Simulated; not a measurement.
# Sb: pressure against volume per atom

Results calculated with a development build, not measured. Equation of state of a cubic crystal from periodic Kohn-Sham density functional theory without spin; pressure of the converged LAPW basis.

Cell of the first row (space group Fd-3m, No. 227):
```
cell vectors (Å)
   0.0000     3.4015     3.4015
   3.4015     0.0000     3.4015
   3.4015     3.4015     0.0000
atoms (fractions of the cell vectors)
Sb  0.00000  0.00000  0.00000
Sb  0.25000  0.25000  0.25000
```

Settings of every row: formula Sb; structure type diamond; functional r2SCAN; spin treatment none; k mesh 9x9x9; occupation method fermi-dirac; occupation width 0.1 eV; datasets all-electron LAPW; dirac inner shells no; nucleus point.

Limits: a cubic model structure, not a phase known at ambient conditions.

| row | volume per atom (Å³) | pressure (GPa) | energy above lowest point (meV/atom) |
| --- | --- | --- | --- |
| 1 | 39.355 | 2.371 | 17.84 |
| 2 | 40.639 | 1.084 | 4.13 |
| 3 | 41.922 | ? | ? |
| 4 | 43.206 | -0.98 | 4.12 |
| 5 | 44.489 | -1.802 | 15.36 |

Question: what pressure should row 3 give?

Worked fit of pressure. Take u = (V_r/V)^(2/3) − 1 with V_r = 41.922 Å³ an atom, which is twice the finite (Eulerian) strain; such expansions in the strain, on which the Birch-Murnaghan equation of state is built, carry the rest volume and the bulk modulus. The shown rows have u = 0.04302, 0.02094, -0.01991, -0.03885. Least squares give pressure = −0.0248 + 50.452 × u + 121.49 × u² GPa; a straight line predicts inner rows, each left out in turn, worse (root mean square 0.12 against 0.0026 GPa). The rows lie off it by 0.001, -0.001, 0.001, -0.001. The pressure vanishes at u = 0.0005, or V = 41.89 Å³ an atom, and there the bulk modulus at fixed shape and fractions is B = −V dP/dV = (2/3)(1 + u) dP/du = 33.7 GPa. The withheld row has u = 0, so the fit gives −0.0248 + 50.452 × (0) + 121.49 × (0)² = -0.025 GPa.

The calculation gave -0.025 GPa. The fit meets it to the printed digit.

The other values of row 3: energy above lowest point 0 meV/atom.
